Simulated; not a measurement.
ZnO (zincblende), relaxed with r2SCAN. It is cubic, F-43m (No. 216); conventional cell a = 4.553 Å, 11.80 Å³ an atom. Around Zn lie 4 O at 1.97 Å; around O lie 4 Zn at 1.97 Å.

The axes x, y and z are those of this cell:
```
Zn O
1.0
     0.00000    2.27639    2.27639
     2.27639    0.00000    2.27639
     2.27639    2.27639    0.00000
Zn O
1 1
Direct
  0.00000 0.00000 0.00000
  0.25000 0.25000 0.25000
```

Unstrained: PBE gives a direct gap of 0.698 eV at Γ. With r2SCAN the gap is 1.129 eV and direct, at Γ. The HSE06 gap is direct at Γ: 2.406 eV. Meshes: PBE 10×10×10, r2SCAN 10×10×10, HSE06 6×6×6. Strains are changes of length per length, and xy shears are angles. After each strain the atoms were relaxed again with r2SCAN within the symmetry that the strain leaves, so tilts or polar shifts that break it weren't tested; points keep the names that they have in the unstrained zone. No spin polarisation. The prototype was imposed, so other structures may be more stable.

Question: Estimate what uniaxial +4.0 % along z, other directions held does to the gap.

Answer: PBE: the gap goes from 0.698 to 0.609 eV (-0.089 eV); with r2SCAN the top three valence levels at Γ, degenerate before, become 2+1 from the top over 111 meV. r2SCAN: the gap goes from 1.129 to 1.038 eV (-0.091 eV). HSE06: the gap goes from 2.406 to 2.285 eV (-0.121 eV). The r2SCAN energy rises by 10.2 meV an atom.

Question: One strain changed the r2SCAN stress by xx -0.02, yy -0.02, zz -0.03, xy +1.34 GPa (compression positive) and the gap by -0.020 eV (PBE), -0.019 eV (r2SCAN), -0.022 eV (HSE06). Which kind of strain was it, and roughly how large?

Answer: Xy shear, engineering strain (angle) -2.0 %. The pattern of the stress gives the kind; the size needs the stiffness, so it is an estimate.

Question: Estimate what uniaxial +2.5 % along [111], other directions held does to the gap.

Answer: PBE: the gap goes from 0.698 to 0.642 eV (-0.056 eV); with r2SCAN the top three valence levels at Γ, degenerate before, become 2+1 from the top over 53 meV. r2SCAN: the gap goes from 1.129 to 1.072 eV (-0.057 eV). HSE06: the gap goes from 2.406 to 2.328 eV (-0.078 eV). The r2SCAN energy rises by 5.5 meV an atom.

Question: One strain changed the r2SCAN stress by xx -2.26, yy -2.26, zz 0.00 GPa (compression positive) and the gap by -0.109 eV (PBE), -0.105 eV (r2SCAN), -0.113 eV (HSE06). Which kind of strain was it, and roughly how large?

Answer: Epitaxial +2.5 % in the xy plane, free normal strain -4.04 %. The pattern of the stress gives the kind; the size needs the stiffness, so it is an estimate.

Question: Apply isotropic +0.5 % on every length. How far does the gap move, against the unstrained cell?

Answer: PBE: the gap goes from 0.698 to 0.677 eV (-0.021 eV). r2SCAN: the gap goes from 1.129 to 1.107 eV (-0.022 eV). HSE06: the gap goes from 2.406 to 2.374 eV (-0.032 eV). The r2SCAN energy rises by 1.2 meV an atom.

The meshes of the hybrids are coarse, so their gaps aren't converged to the digits shown.

The splittings at Γ are without spin-orbit coupling, which regroups them where it is of like size or larger.

Wall times with 2 atoms in the input: PBE single point (6 runs), 1.4 to 4.5 s each; r2SCAN single point (6 runs), 2.7 to 8.1 s each; HSE06 single point (6 runs), 37 to 50 s each. They ran on 2 threads (processor not recorded). The times give a sense of scale, and aren't a controlled comparison. The program was a development build.
